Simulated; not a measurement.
## LuGe$_{2}$ single point

Input file of the program:

```yaml
crystal:
  lattice:
    - [4.009627, 0.0, 0.0]
    - [2.004814, -7.88433, 0.0]
    - [0.0, 0.0, -3.872596]
  atoms:
    - { symbol: Lu, position: [0.10358, 0.79284, 0.75] }
    - { symbol: Lu, position: [0.89642, 0.20716, 0.25] }
    - { symbol: Ge, position: [0.7473, 0.5054, 0.75] }
    - { symbol: Ge, position: [0.2527, 0.4946, 0.25] }
    - { symbol: Ge, position: [0.44727, 0.10546, 0.75] }
    - { symbol: Ge, position: [0.55273, 0.89454, 0.25] }
  symmetry: { tolerance: 0.0003 }
kpoints:
  mp_grid: { grid: [5, 5, 5], shift: [0, 0, 0] }
  band_path:
    path:
      - [0.0, 0.0, 0.0]
      - [0.0, -0.5, 0.0]
      - [0.46767129, -0.26616435, 0.0]
      - [0.53232871, 0.26616435, 0.0]
      - [0.0, 0.0, 0.0]
      - [0.0, 0.0, -0.5]
      - [0.53232871, 0.26616435, -0.5]
      - [0.46767129, -0.26616435, -0.5]
      - [0.0, -0.5, -0.5]
      - [0.0, -0.5, 0.0]
      - [0.0, 0.0, 0.0]
    npoints: 6
magnetization:
  noncollinear: true
  spin_orbit: true
scf:
  occupations: { method: cold, width: 0.1208 }
  lower_state_search: "off"
  max_iter: 200
hamiltonian:
  pseudopotentials: { kind: paw_fr }
  xc: pbe
basis:
  ecutwfc: 420
  fft_grid_basis: typed
output:
  forces: true
  stress: true
  eigenvalues: true
  bader: true
  populations: true
  elf: true
  write_potential: true
  volumetric_format: npy
  dos:
    e_range: [-12, 8]
    de: 0.05
    projected: { site_lists: { Ge: [Ge], Lu: [Lu] } }
    method: { smearing: { sigma: 0.1, scheme: gaussian } }
checkpoint:
  read: saved_state
```

The run starts from an earlier solution of this cell. The state carries no moments; the state need not be the lowest.

Output (shortened):

```
Lu: projections on atomic orbitals take those of the free atom [Kr 4d10] 4f14 5s2 5p6 5d1 6s2, of charge +0.00 (hamiltonian.pseudopotentials.projection_atoms); the dataset's partial waves leave at most 6.8e-7 of an orbital's norm unspanned inside its sphere
Pseudopotentials: kind: paw_fr
Pseudopotential: Lu, paw_fr, valence charge 25, recommended cutoff 420 eV (normal), Lu.paw#standard-fr
Pseudopotential: Ge, paw_fr, valence charge 14, recommended cutoff 420 eV (normal), Ge.paw#standard-fr
Functional definition: PBE
  exchange = pbe_x(kappa = kappa, mu = beta*pi^2/3)
  correlation = pbe_c(beta = beta)
Crystal: 6 atoms, lattice volume = 122.425 Å³
Basis set: ecut = 420 eV, 2405 PW (Γ), exchange–correlation on 54×120×54 points (8 copies of the dense FFT grid, shifted against one another)
Bands: 128, of which v1, the nominal top of the filled ones, is band 106 counted from 1 (105 counted from 0)
Symmetry: 8 space group operations + 8 with time reversal
Magnetic group: BNS 63.458 (UNI 556), of the structure as read, at distance tolerance 1.5e-3 Å
k-points: 27 of 125
Initial density: read from a saved state, or passed on in memory by an earlier SCF of this step, an earlier step, the calling program or the single point that the run made first
Functional: x = pbe(κ = 0.804, μ = 0.2195), c = pbe(β = 0.0667)
Magnetization: |M| = 0.0000 μB,  M = (+0.0000, +0.0000, +0.0000) μB
Absolute magnetization: 0.0000 μB (∫|m|)
  site 0: m = (+0.0000, +0.0000, +0.0000) μB, |m| = 0.0000 μB  (R = 1.20 Å)
  site 1: m = (+0.0000, +0.0000, +0.0000) μB, |m| = 0.0000 μB  (R = 1.20 Å)
  site 2: m = (+0.0000, +0.0000, +0.0000) μB, |m| = 0.0000 μB  (R = 1.15 Å)
  site 3: m = (+0.0000, +0.0000, +0.0000) μB, |m| = 0.0000 μB  (R = 1.15 Å)
  site 4: m = (+0.0000, +0.0000, +0.0000) μB, |m| = 0.0000 μB  (R = 1.05 Å)
  site 5: m = (+0.0000, +0.0000, +0.0000) μB, |m| = 0.0000 μB  (R = 1.05 Å)
Free energy (F): -46682.7842 eV
Harris-Foulkes:  -46682.7842 eV  (|F-HF|=6.02e-8)
Internal energy: -46682.7855 eV  (E = F + TS)
E sigma→0 (E₀):  -46682.7846 eV
Entropy (-TS):   0.0013 eV (0.213 meV/atom)
Fermi energy:    12.9961 eV
--- Per-component energies (eV) ---
  E_band       = -342.7954
  E_kinetic    = 1288.1966
  E_local      = -21793.0903  (includes V_loc(G=0)·N_el)
  E_nonlocal   = 2817.8381
  E_hartree    = 9331.2760
  E_xc         = -742.3487
  E_vxc        = -780.1322  (∫ρ·V_xc dr)
  E_paw        = -22857.6929  (= ΣΔE_a)
  E_vpaw       = -538.1826  (= ΣTr[D̂ρ^β])
  E_aug_tail   = 0.0012  (compensation charges beyond the density's cutoff)
  E_ewald      = -14726.9655
  E_smearing   = 0.0013  (= −TS)
--- Forces (eV/Å), atoms counted from 1 ---
  atom   1  Lu     0.0000     0.0049     0.0000
  atom   2  Lu     0.0000    -0.0049     0.0000
  atom   3  Ge     0.0000     0.0599     0.0000
  atom   4  Ge     0.0000    -0.0599     0.0000
  atom   5  Ge     0.0000    -0.3073     0.0000
  atom   6  Ge     0.0000     0.3073     0.0000
--- Stress (GPa, compression-positive) ---
       -0.5252       0.0000       0.0000
        0.0000      -0.9981       0.0000
        0.0000       0.0000       0.2227
  P = ⅓ Tr σ = -0.4336 GPa (-4.336 kbar)
--- Löwdin populations: 6 sites ---
  site symbol       q [e]
     0     Lu     24.7409
     1     Lu     24.7409
     2     Ge     14.0632
     3     Ge     14.0632
     4     Ge     14.1250
     5     Ge     14.1250
  spilling = 0.0013 (of n_electrons = 106.0000)
--- Bader charges: 6 sites ---
  site symbol  charge [e]  shift [e]  m_x [muB]  m_y [muB]  m_z [muB]
     0     Lu      1.4616     0.0000     0.0000     0.0000     0.0000
     1     Lu      1.4616     0.0000     0.0000     0.0000     0.0000
     2     Ge     -0.5531     0.0000     0.0000     0.0000     0.0000
     3     Ge     -0.5531     0.0000     0.0000     0.0000     0.0000
     4     Ge     -0.9086     0.0000     0.0000     0.0000     0.0000
     5     Ge     -0.9085     0.0000     0.0000     0.0000     0.0000
```

Origin: a known structure type with other elements, at an estimated volume, so it need not be a known compound. Caveats: the k mesh is coarse if the cell is a metal.

Run time: the run behind this (6 atoms in its input) took 4.5 min on 2 threads (processor not recorded). The program was a development build.
